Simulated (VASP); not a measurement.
Runs of VASP 6.6.1 on DyN. The structure is cubic, space group Pm-3m (No. 221). The conventional cell has a = 2.962 Å, b = 2.962 Å, c = 2.962 Å, α = 90.00°, β = 90.00°, γ = 90.00°. Dy (site symmetry m-3m) is surrounded by 8 N at 2.57 Å. N (site symmetry m-3m) is surrounded by 8 Dy at 2.57 Å. The cell comes from a database or a generator and needn't be the stable form of this composition.

| spin | U | fixed moment (μB) | gap on the mesh (eV) | pressure (GPa) | moment (μB) |
| --- | --- | --- | --- | --- | --- |
| collinear, random start | Dy f U = 6 eV | - | none | 4.7 | 4.94 |
| collinear, ferromagnetic start | Dy f U = 6 eV | 0 | - | 9.9 | 0.00 |
| collinear, ferromagnetic start | Dy f U = 6 eV | - | none | (b) | 4.94 |
| collinear, ferromagnetic start | Dy f U = 8 eV | - | none | 6.4 | (a) |

Alike in all rows: task single point; level r2SCAN+U; potentials or basis VASP PAW PBE potentials, release 64 (Dy, N); cell as given; k mesh 6 × 6 × 6; cutoff (eV) 520; smearing gaussian 0.05 eV.

Question: Estimate the missing entries.

Answer: (a) 4.95; (b) 4.6.

Caveats: the magnetic or orbital state may not be the lowest; the PAW data sets were made with another functional, which shifts forces and pressure a little; spin-orbit coupling is left out, which moves the levels of the heavy elements; the moment is held away from its start (some runs); the total moment is fixed, so each spin has its own Fermi level (some runs).

A k mesh can miss the band edges, and the runs leave out spin-orbit coupling on Dy.

A gap of «none» marks a metal or a gap under the smearing width.

Run times: 4 timed runs behind this (r2SCAN+U single point; inputs of 2 atoms) took 2.1 to 3.5 min of wall time each, on one MPI rank of Intel Xeon Platinum 8488C (Sapphire Rapids). Launch command: `mpirun -np 1 vasp_std > vasp.out`. The hosts were shared with other jobs.
